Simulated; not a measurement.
Method: DFT PBE, scalar-relativistic, plane waves, PAW. Settings: cutoff 420 eV, Γ-centred meshes spaced at most about 0.3 Å⁻¹, and about 0.25 Å⁻¹ or finer for metals (2π included), Gaussian smearing. No spin polarisation.

Each guess is relaxed in cell and atoms at zero pressure, on a coarse mesh first where it starts far from rest and then on a converged one. The steps can't lower the symmetry of the start, but it can rise. Energies are static (0 K, no zero-point motion).

Two unrelaxed guesses for ZnCd3Te2:

A.

```xyz
6
Lattice="5.9200 0.0000 0.0000 -2.9600 5.1269 0.0000 0.0000 0.0000 5.2380" Properties=species:S:1:pos:R:3 pbc="T T T"
Zn    0.0000    0.0000    2.6190
Cd    2.9600    0.0000    2.6190
Cd   -1.4800    2.5634    2.6190
Cd    1.4800    2.5634    2.6190
Te    0.0000    3.4179    0.9211
Te    2.9600    1.7089    4.3169
```

B.

```xyz
6
Lattice="6.1970 0.0000 0.0000 -3.0985 5.3668 0.0000 0.0000 0.0000 4.3526" Properties=species:S:1:pos:R:3 pbc="T T T"
Zn    0.0000    0.0000    3.8686
Cd    1.5493    2.6834    2.0001
Cd    3.0985    0.0000    2.0001
Cd   -1.5493    2.6834    2.0001
Te    3.0985    1.7889    4.1922
Te    0.0000    3.5779    4.1922
```

Question: Where do they end, and which end is lower?

Answer: Both fall into one structure. A: P-3m1 at 26.5 Å³/atom → P6/mmm at 34.2 Å³/atom; B: P6mm at 24.1 Å³/atom → P6/mmm at 34.2 Å³/atom. Conventional cell: a = 7.445 Å, c = 4.273 Å. Zn is surrounded by 6 Cd at 3.72 Å and 2 Zn at 4.27 Å; Cd has 4 Te at 3.03 Å, 2 Zn at 3.72 Å, 4 Cd at 3.72 Å and 2 Cd at 4.27 Å; around Te lie 6 Cd at 3.03 Å.

```yaml
crystal:
  lattice:
    - [7.44520, 0.00000, 0.00000]
    - [-3.72260, 6.44773, 0.00000]
    - [0.00000, 0.00000, 4.27300]
  atoms:
    - { symbol: Zn, position: [0.00000, 0.00000, 0.50000] }
    - { symbol: Cd, position: [0.50000, 0.00000, 0.50000] }
    - { symbol: Cd, position: [0.00000, 0.50000, 0.50000] }
    - { symbol: Cd, position: [0.50000, 0.50000, 0.50000] }
    - { symbol: Te, position: [0.33333, 0.66667, 0.00000] }
    - { symbol: Te, position: [0.66667, 0.33333, 0.00000] }
```

Ends held by symmetry can be saddle points. Even the lowest of the cells shown lies +0.07 eV/atom against the elements. These runs have no spin–orbit coupling, which can matter for Te. Some structure types and database cells were kept out of the candidates from the start, so a known form may be missing.
